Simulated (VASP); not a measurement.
## VASP inputs for InAs (wurtzite)

INCAR

```
LWAVE = .FALSE.
LREAL = .FALSE.
EDIFF = 1E-7
GGA = PE
ISIF = 2
NBANDS = 26
NSW = 0
SIGMA = 0.02
IBRION = -1
LCHARG = .FALSE.
ISMEAR = -1
PREC = Accurate
LASPH = .TRUE.
ENCUT = 520
NELM = 120
```

KPOINTS

```
KPOINTS created by Atomic Simulation Environment
0
Gamma
12 12 4
0 0 0
```

KPOINTS_OPT

```
special points
7
Reciprocal
0.0000000000 0.0000000000 0.0000000000 1
0.5000000000 0.0000000000 0.0000000000 1
0.3333333333 0.3333333333 0.0000000000 1
0.0000000000 0.0000000000 0.5000000000 1
0.5000000000 0.0000000000 0.5000000000 1
0.3333333333 0.3333333333 0.5000000000 1
0.0000000000 0.0000000000 -0.0252280000 1
```

POSCAR

```
In As
 1.0000000000000000
     4.3120589090765895    0.0000000000285017   -0.0000000000000000
    -2.1560294545629772    3.7343525578610888    0.0000000000000000
    -0.0000000000000000   -0.0000000000000000    7.0791703476972279
 In  As
   2   2
Cartesian
 -0.0000000000164549  2.4895683719168926  0.0016594594648489
  2.1560294545300671  1.2447841859726971  3.5412446333134628
 -0.0000000000164549  2.4895683719168926  2.6530294209216110
  2.1560294545300671  1.2447841859726971  6.1926145947702267
```

VASP ran with the recommended PBE PAW datasets (36 valence electrons in the cell).

Task: What does this run give?

Result: gap between bands v and c 0.00 eV; least direct gap 0.00 eV; pressure 2.1 GPa.

Band v is the last that the valence electrons fill when counted band by band, and c is the next. Levels in eV from the top of v:

| point | v−1 | v | c | c+1 |
| --- | --- | --- | --- | --- |
| Γ | -0.09 | 0.00 | 0.00 | 0.66 |
| M | -1.89 | -0.99 | 1.62 | 2.03 |
| K | -2.47 | -2.24 | 2.56 | 4.02 |
| A | -0.56 | -0.56 | 1.21 | 1.21 |
| L | -1.71 | -1.71 | 1.39 | 1.39 |
| H | -1.43 | -1.43 | 2.11 | 2.11 |

The PBE single point behind this (4 atoms in its input) needed 2.5 min on one MPI rank of Intel Xeon Platinum 8488C. The command was `mpirun -np 1 vasp_std`. The host was shared with other jobs, which can slow a run.
